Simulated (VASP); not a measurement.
## ZnSnP₂ (II-IV-V2 ordering on zincblende lattice): gaps by functional in VASP

```xyz
4
Lattice="2.0009 1.1552 6.5296 -2.0009 1.1552 6.5296 0.0000 -2.3105 6.5296" Properties=species:S:1:pos:R:3 pbc="T T T"
Zn    2.0009    1.1552    6.7029
Sn    0.0000    0.0000    9.6406
P     0.0000    0.0000    7.1824
P     0.0000    0.0000   17.2842
```

All runs share this cell. Band v is the last that the valence electrons fill when counted band by band, and c is the next. A negative gap between them is a band overlap, as in a metal.

```csv
level,gap (eV),least direct gap (eV),pressure (GPa)
PBE,-0.01,0.00,2.0
LDA,-0.01,0.00,-2.7
PBEsol,-0.01,0.00,-0.9
```

Run times: 3 timed runs behind this (inputs of 4 atoms) took 8.9 to 11 min of wall time each, on one MPI rank of Intel Xeon Platinum 8488C. The hosts were shared with other jobs.
